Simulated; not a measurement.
## Co₂Ru: competing structures

The calculation used an electronic-structure code, DFT PBE, scalar-relativistic, plane waves, PAW. Settings: cutoff 420 eV, Γ-centred meshes spaced at most about 0.3 Å⁻¹, and about 0.25 Å⁻¹ or finer for metals (2π included), Gaussian smearing. Spin is collinear.

Energies over the elements count from the elements' standard structures at the same level, with no fitted energy shifts.

All energies are static (0 K, no zero-point motion). The comparison covers the computed candidates alone. The k mesh leaves some 4 meV/atom of noise in the energy of each metallic cell. The magnetic state reached may not be the lowest.

Invented guesses were relaxed alike, and ends that match in structure, energy and magnetic state were merged. ΔE counts from the first row. Coordination counts all near atoms (those within 1.25 times the shortest distance at each site; a plus sign parts nearer from farther groups). The ends were matched against large subsets of the Crystallography Open Database and the Materials Project, so a missing match doesn't prove that a structure is unreported.

```tsv
#	reached from	type and space group	atoms	Å³/atom	coordination	ΔE (meV/atom)	gap on mesh (eV)	moments	in databases
1	Co and Ru ordered on hcp sites	P-3m1 (No. 164)	6	12.1	Co 12, Ru 12	0	0.00	parallel, 1.6 μB	no match
2	Co and Ru ordered on hcp sites	P-6m2 (No. 187)	6	12.0	Co 12, Ru 12	12	0.00	opposed, unequal moments (Co +1.6, Co -1.2 μB)	no match
3	Co and Ru ordered on hcp sites	P-62m (No. 189)	6	11.8	Co 12, Ru 12	21	0.00	parallel, 1.3 μB	no match
4	cubic Laves (C15) type (Fd-3m)	cubic Laves (C15), Fd-3m (No. 227)	6	12.1	Co 6+6, Ru 16	101	0.00	parallel, 1.8 μB	no match
5	fluorite type (Fm-3m)	fluorite, Fm-3m (No. 225)	3	14.2	Co 4+6, Ru 8	659	0.00	parallel, 1.0 μB	no match
```

The lowest: Space group P-3m1 (No. 164), trigonal, a = 2.620 Å, c = 12.169 Å. Around Ru lie 3 Co at 2.58 Å and 9 Ru at 2.62–2.63 Å; Co on its first site has 3 Co at 2.47 Å, 3 Ru at 2.58 Å and 6 Co at 2.62 Å; around Co on its second site lie 12 Co at 2.47–2.62 Å. Its energy over the elements is +0.10 eV/atom. The separate elements lie lower, so it is unstable against them. An observed structure of this formula, if there is one, may be missing.

```
CELL_PARAMETERS angstrom
2.61965 0.00000 0.00000
-1.30982 2.26868 0.00000
0.00000 0.00000 12.16862
ATOMIC_POSITIONS crystal
Ru 0.33333 0.66667 0.91180
Ru 0.66667 0.33333 0.08820
Co 0.33333 0.66667 0.25954
Co 0.33333 0.66667 0.58047
Co 0.66667 0.33333 0.41953
Co 0.66667 0.33333 0.74047
```

The second: Space group P-6m2 (No. 187), hexagonal, a = 2.612 Å, c = 12.163 Å. Around Co on a site of symmetry 3m lie 9 Co at 2.47–2.61 Å and 3 Ru at 2.56 Å; Co on a site of symmetry -6m2 is surrounded by 12 Co at 2.47–2.61 Å; Ru is surrounded by 6 Co at 2.55–2.56 Å and 6 Ru at 2.61 Å; around Co on a second site of symmetry -6m2 lie 6 Ru at 2.55 Å and 6 Co at 2.61 Å. Counting all near atoms, the first and the second both have Co 12, Ru 12. Cells relaxed within their symmetry can be saddle points. Some types were kept out of the candidates beforehand, so the set may lack a known form.
